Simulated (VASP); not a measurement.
Runs of VASP 6.6.1 on CuO. The structure is cubic, space group Pm-3m (No. 221). The conventional cell has a = 2.553 Å, b = 2.553 Å, c = 2.553 Å, α = 90.00°, β = 90.00°, γ = 90.00°. Around Cu (site symmetry m-3m) lie 8 O at 2.21 Å. Around O (site symmetry m-3m) lie 8 Cu at 2.21 Å. Measurements of this composition are mostly on another form, of space group No. 15.

| spin | U | fixed moment (μB) | gap on the mesh (eV) | pressure (GPa) | moment (μB) |
| --- | --- | --- | --- | --- | --- |
| collinear, random start | Cu d U = 4 eV | - | none | 8.1 | 0.00 |
| collinear, ferromagnetic start | Cu d U = 7 eV | - | none | (a) | 1.00 |
| non-collinear, random start | Cu d U = 4 eV | - | none | 10.8 | 1.00 |
| collinear, ferromagnetic start | Cu d U = 4 eV | 0 | - | 8.2 | 0.00 |
| collinear, ferromagnetic start | Cu d U = 7 eV | 4 | - | 115.7 | 4.00 |

Alike in all rows: task single point; level r2SCAN+U; potentials or basis VASP PAW PBE potentials, release 64 (Cu, O); cell as given; k mesh 7 × 7 × 7; cutoff (eV) 520; smearing gaussian 0.05 eV.

Fill in the values left out.

(a) 7.7.

Caveats: the PAW data sets were made with another functional, which shifts forces and pressure a little; a cell with one magnetic atom can't hold antiferromagnetic order, which such compounds often take (some runs); the total moment is fixed, so each spin has its own Fermi level (some runs); the moment is held away from its start (some runs); the pressure on the cell as given is tens of GPa (some runs).

A gap of «none» marks a metal or a gap under the smearing width.

Runs at the PBE level aren't shown here.

Cost: 5 timed runs behind this (r2SCAN+U single point; inputs of 2 atoms) took 20 s to 23 min of wall time each (median 23 s), on one MPI rank of Intel Xeon 6975P-C (Granite Rapids). Launch command of the longest: `mpirun -np 1 vasp_ncl > vasp.out`. The hosts were shared with other jobs, which can slow a run.
